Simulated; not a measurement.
## Cr, hcp: geometry optimisation

Method: DFT, RPBE, plane waves (420 eV) with PAW, scalar-relativistic. (PAW data from PBE, frozen cores regenerated.)

k-point mesh 14×14×8, Fermi-Dirac smearing 0.05 eV, starting moments 1.50 ×2 μB. Cell and atoms relax.

Starting structure:

```cif
data_structure
_symmetry_space_group_name_H-M 'P 1'
_symmetry_Int_Tables_number 1
_cell_length_a 2.5693
_cell_length_b 2.5693
_cell_length_c 4.1956
_cell_angle_alpha 90.000
_cell_angle_beta 90.000
_cell_angle_gamma 120.000
_cell_volume 23.99
loop_
_atom_site_label
_atom_site_type_symbol
_atom_site_fract_x
_atom_site_fract_y
_atom_site_fract_z
_atom_site_occupancy
Cr1 Cr 0.33333 0.66667 0.25000 1
Cr2 Cr 0.66667 0.33333 0.75000 1
```

Question: What cell does the relaxation end in?

Answer: P6_3/mmc with a = 2.503 Å, c = 4.489 Å (c/a = 1.794); 12.18 Å³ per atom against 11.99 at the start (1.5 %).

Question: How much energy does the relaxation gain?

Answer: 48.4 meV per atom.

Path of the relaxation (the plane waves are chosen anew near the end, which can shift the energy a little):

```csv
step,E − E(final) (meV/atom),V (Å³/atom),P (GPa),max force (eV/Å)
0,48.45,11.993,2.99,0.000
1,26.56,12.123,0.48,0.000
2,0.94,12.159,0.17,0.000
3,0.75,12.165,-0.05,0.000
4,0.72,12.164,0.01,0.000
5,0.02,12.164,0.19,0.000
6,0.00,12.171,0.08,0.000
7,0.01,12.176,0.00,0.000
8,0.00,12.176,0.00,0.000
```

Question: Which magnetic state does it end in?

Answer: non-magnetic.

Run time: the RPBE relaxation behind this (2 atoms in its input) took 38 s on 2 threads (processor not recorded). The program was a development build.
